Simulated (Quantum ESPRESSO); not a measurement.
**CuO: zone-centre phonons under several settings**

```
CELL_PARAMETERS angstrom
2.55255 0.00000 0.00000
0.00000 2.55255 0.00000
0.00000 0.00000 2.55255
ATOMIC_POSITIONS crystal
Cu 0.00000 0.00000 0.00000
O 0.50000 0.50000 0.50000
```

Measurements of this composition are mostly on another form, of space group No. 15.

All runs used Quantum ESPRESSO 7.5; potentials unnamed-code NC SR PBE; k mesh 7 × 7 × 7; relaxed cell; no spin polarisation; cutoff 1252 eV; occupations cold, width 0.2 eV.

```csv
level,volume (Å³/atom),pressure (GPa),lowest optical mode without the field (cm⁻¹)
PBE,9.10,0.7,136
WC,8.69,0.2,167
RPBE,9.39,1.3,117
revPBE,?,1.1,?
```

What stands in the row left open?

Volume 9.31 Å³/atom; lowest optical mode without the field 122 cm⁻¹.

Caveats: the mesh is thin for the phonons of a metal; an odd number of electrons without spin polarisation forces a metal; a magnetic or distorted state may lie lower; the run has no spin polarisation; the potentials were made for another functional, which shifts forces and pressure (some runs).

For the row left open. Caveat: the k mesh is coarse; the mesh is thin for the phonons of a metal; the potentials were made for another functional, which shifts forces and pressure; an odd number of electrons without spin polarisation forces a metal; a magnetic or distorted state may lie lower; the run has no spin polarisation.

Wall-clock times: PBE phonon run, 5.2 min; WC phonon run, 5.6 min; RPBE phonon run, 6 min; revPBE phonon run, 6.1 min. They ran on one thread of AMD EPYC (Zen 3). This isn't a like-for-like benchmark. The hosts were shared with other jobs, which can slow a run.
